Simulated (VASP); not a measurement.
AlRh: electrostatic potential with PBEsol

Crystal: AlRh.

```
Rh Al
1.0
     2.96000    0.00000    0.00000
     0.00000    2.96000    0.00000
     0.00000    0.00000    2.96000
Rh Al
1 1
Direct
  0.00000 0.00000 0.00000
  0.50000 0.50000 0.50000
```

The cell was built by a generator and needn't be a form met in nature.

```
Program                : VASP 6.6.1
Task                   : electrostatic potential
Functional             : PBEsol
Potentials or basis    : VASP PAW PBE potentials, release 64 (Rh_pv, Al)
Cutoff                 : 520 eV
k mesh                 : 14 × 14 × 14
Occupations            : methfessel-paxton, width 0.1 eV
Spin                   : no spin polarisation
Further INCAR settings : ALGO = Normal; EDIFF = 1e-07
```

| Property | Result |
| --- | --- |
| Pressure | 2.7 GPa |
| Band gap on the k mesh | none (metal or under the smearing width) |

Levels at points of the mesh, in eV from the Fermi level:
```csv
k point,band 6,band 7,band 8,band 9,band 10,band 11,band 12,band 13
"(0.00, 0.00, 0.00)",-5.13,-1.75,-1.75,-1.75,5.09,5.09,5.09,9.66
"(0.50, 0.00, 0.00)",-4.41,-3.30,-3.30,-1.53,0.30,6.62,10.00,10.00
"(0.50, 0.50, 0.00)",-2.94,-2.94,-2.60,-2.60,-0.55,3.52,4.56,9.97
"(0.50, 0.50, 0.50)",-6.04,-0.47,-0.47,1.87,2.82,2.82,2.82,6.86
```

Run time: 15 s on 1 thread of Intel(R) Xeon(R) 6975P-C (Granite Rapids) (shared host), peak memory 0.16 GiB.

Caveat: the PAW data sets were made with another functional, which shifts forces and pressure a little.
